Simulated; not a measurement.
# Co, diamond: geometry optimisation

Computed with DFT, RPBE, plane waves (420 eV) with PAW, scalar-relativistic. The PAW files were generated under PBE, with cores re-solved for the functional.

k-point mesh 11×11×11, Fermi-Dirac smearing 0.05 eV, starting moments 1.70, -1.70 μB. Cell and atoms relax.

Starting structure:

```cif
data_structure
_symmetry_space_group_name_H-M 'P 1'
_symmetry_Int_Tables_number 1
_cell_length_a 3.4838
_cell_length_b 3.4838
_cell_length_c 3.4838
_cell_angle_alpha 60.000
_cell_angle_beta 60.000
_cell_angle_gamma 60.000
_cell_volume 29.90
loop_
_atom_site_label
_atom_site_type_symbol
_atom_site_fract_x
_atom_site_fract_y
_atom_site_fract_z
_atom_site_occupancy
Co1 Co 0.12500 0.12500 0.12500 1
Co2 Co 0.87500 0.87500 0.87500 1
```

The pressure at the start is 4.9 GPa. By how much does the volume change?

From 14.95 to 16.97 Å³ per atom, 13.5 %. The final cell has a = 5.139 Å.

How much energy does the relaxation gain?

105.2 meV per atom.

Path of the relaxation (the plane waves are chosen anew near the end, which can shift the energy a little):

```json
{"step": "0", "E − E(final) (meV/atom)": "105.16", "V (Å³/atom)": "14.949", "P (GPa)": "4.87", "max force (eV/Å)": "0.000"}
{"step": "1", "E − E(final) (meV/atom)": "57.68", "V (Å³/atom)": "15.270", "P (GPa)": "12.02", "max force (eV/Å)": "0.000"}
{"step": "2", "E − E(final) (meV/atom)": "14.64", "V (Å³/atom)": "16.107", "P (GPa)": "5.02", "max force (eV/Å)": "0.000"}
{"step": "3", "E − E(final) (meV/atom)": "3.74", "V (Å³/atom)": "16.766", "P (GPa)": "0.65", "max force (eV/Å)": "0.000"}
{"step": "4", "E − E(final) (meV/atom)": "3.60", "V (Å³/atom)": "16.876", "P (GPa)": "-0.01", "max force (eV/Å)": "0.000"}
{"step": "5", "E − E(final) (meV/atom)": "0.12", "V (Å³/atom)": "16.876", "P (GPa)": "0.47", "max force (eV/Å)": "0.000"}
{"step": "6", "E − E(final) (meV/atom)": "0.05", "V (Å³/atom)": "16.955", "P (GPa)": "0.06", "max force (eV/Å)": "0.000"}
{"step": "7", "E − E(final) (meV/atom)": "0.06", "V (Å³/atom)": "16.966", "P (GPa)": "0.00", "max force (eV/Å)": "0.000"}
{"step": "8", "E − E(final) (meV/atom)": "0.00", "V (Å³/atom)": "16.966", "P (GPa)": "0.00", "max force (eV/Å)": "0.000"}
```

Which magnetic state does it end in?

ferromagnetic, net 1.76 μB per atom; moments -1.79 ×2 μB.

The RPBE relaxation behind this (2 atoms in its input) needed 1.7 min on 2 threads of Intel Xeon Platinum 8175M (Skylake/Cascade Lake). The host was shared with other jobs. The program was a development build.
